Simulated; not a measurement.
Level of theory: DFT PBE, scalar-relativistic, plane waves, PAW. All cells share a 420 eV cutoff and Γ-centred k meshes spaced about 0.3 Å⁻¹ or finer (0.25 for metals, 2π included). No spin polarisation in the final relaxations.

All energies are static (0 K, no zero-point motion). All come from trial cells, and lower structures may exist.

Question: These unrelaxed guesses for Si5As3 are each relaxed within their symmetry. Order them by the energy at which they end, lowest first.
A.

```cif
data_structure
_symmetry_space_group_name_H-M 'P-43m'
_symmetry_Int_Tables_number 215
_cell_length_a 5.2000
_cell_length_b 5.2000
_cell_length_c 5.2000
_cell_angle_alpha 90.000
_cell_angle_beta 90.000
_cell_angle_gamma 90.000
_cell_volume 140.61
loop_
_atom_site_label
_atom_site_type_symbol
_atom_site_symmetry_multiplicity
_atom_site_Wyckoff_symbol
_atom_site_fract_x
_atom_site_fract_y
_atom_site_fract_z
_atom_site_occupancy
Si1 Si 1 a 0.00000 0.00000 0.00000 1
Si2 Si 4 e 0.25000 0.75000 0.75000 1
As1 As 3 c 0.50000 0.00000 0.50000 1
```

B.

```cif
data_structure
_symmetry_space_group_name_H-M 'P-3m1'
_symmetry_Int_Tables_number 164
_cell_length_a 3.7500
_cell_length_b 3.7500
_cell_length_c 28.0000
_cell_angle_alpha 90.000
_cell_angle_beta 90.000
_cell_angle_gamma 120.000
_cell_volume 341.00
loop_
_atom_site_label
_atom_site_type_symbol
_atom_site_symmetry_multiplicity
_atom_site_Wyckoff_symbol
_atom_site_fract_x
_atom_site_fract_y
_atom_site_fract_z
_atom_site_occupancy
Si1 Si 2 c 0.00000 0.00000 0.04200 1
Si2 Si 2 c 0.00000 0.00000 0.29960 1
Si3 Si 2 d 0.33333 0.66667 0.33000 1
Si4 Si 2 d 0.33333 0.66667 0.41390 1
Si5 Si 2 c 0.00000 0.00000 0.21570 1
As1 As 2 d 0.66667 0.33333 0.92100 1
As2 As 2 d 0.66667 0.33333 0.17860 1
As3 As 2 d 0.66667 0.33333 0.45110 1
```

C.

```cif
data_structure
_symmetry_space_group_name_H-M 'P-31m'
_symmetry_Int_Tables_number 162
_cell_length_a 6.5000
_cell_length_b 6.5000
_cell_length_c 9.1000
_cell_angle_alpha 90.000
_cell_angle_beta 90.000
_cell_angle_gamma 120.000
_cell_volume 332.97
loop_
_atom_site_label
_atom_site_type_symbol
_atom_site_symmetry_multiplicity
_atom_site_Wyckoff_symbol
_atom_site_fract_x
_atom_site_fract_y
_atom_site_fract_z
_atom_site_occupancy
Si1 Si 6 k 0.33333 0.33333 0.54170 1
Si2 Si 4 h 0.66667 0.33333 0.12500 1
As1 As 6 k 0.33333 0.33333 0.79170 1
```

Answer: B (ends in P-3m1, 0 meV/atom), C (ends in P-31m, 22 meV/atom), A (ends in P-43m, 0.30 eV/atom).

No dispersion correction is applied, so the spacing and binding between layers, chains or molecules are poorly described (P-3m1), and this can change margins and order among such cells. In P-43m an odd number of electrons in the primitive cell allows no gap without spin; a larger cell or a magnetic state could open one. A magnetic state wasn't ruled out in cells without spin, among them P-43m. With atoms moved at random, P-3m1 and P-31m came back. Without a clear test, and held by symmetry: P-43m. Some candidate types were left out of the draw beforehand, so a known form may be missing.

Time and hardware: 6 of the runs behind this (PBE cell relaxation; inputs of 8 to 16 atoms) needed 19 s to 6.4 min of wall time each (median 69 s), on one thread of Intel Xeon Platinum 8259CL (Skylake/Cascade Lake). Launch command: `dft run input.yaml --threads 1 --pin off --max-ram 2560MiB --backend cpu --events-out ev --progress --plain --runs-dir out`. The hosts were shared with other jobs. The program was a development build.
